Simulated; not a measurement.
Ionisation potentials (IP, minus the valence top) and electron affinities (EA, minus the conduction bottom) of 1T monolayers, computed with a plane-wave code on cells relaxed with r2SCAN. Levels count from the vacuum; they are Kohn-Sham or hybrid levels of free sheets, without interface dipoles, strain from stacking or quasiparticle shifts. The cells were built from prototypes, so some may not be known phases; spin polarisation is off.

| sheet | a (Å) | IP, r2SCAN (eV) | EA, r2SCAN (eV) | IP, HSE06 (eV) | EA, HSE06 (eV) |
| --- | --- | --- | --- | --- | --- |
| MgF2 | 3.062 | 10.31 | 1.61 | 11.44 | 1.60 |
| CaF2 | 3.580 | 9.26 | 1.19 | 10.35 | 1.26 |
| BaF2 | 4.205 | 8.03 | 0.95 | 9.07 | 1.10 |

Band edges with HSE06: MgF2 K–Γ (0.50) → Γ; CaF2 (0.177, 0.188, 0) → Γ; BaF2 M → Γ (direct gap only 15 meV larger).

Question: How do the edges move across the family with HSE06?

Answer: The IP runs from 9.07 eV (BaF2) to 11.44 eV (MgF2), a span of 2.37 eV; the EA spans 0.50 eV. In order of IP: BaF2, CaF2, MgF2.

The runs are scalar-relativistic, without spin-orbit coupling.

Where an edge lies off the special points, it is a point of the mesh or the k point where a search put PBE's edge or least direct gap, reused for the other functionals, whose own edges may lie a little apart.

Coordinates of k points refer to the reciprocal vectors of the primitive cell of the runs.

The meshes of the hybrids are coarse, so their gaps aren't converged to the digits shown.

Timing: 15 timed runs behind this (inputs of 3 atoms) took 4 s to 1.7 min of wall time each (median 28 s), on 2 to 4 threads of AMD EPYC 7R13 (Zen 3), where recorded, plus one NVIDIA H100 GPU for 6 of the runs. Some hosts were shared, so the times are rough. The program was a development build.
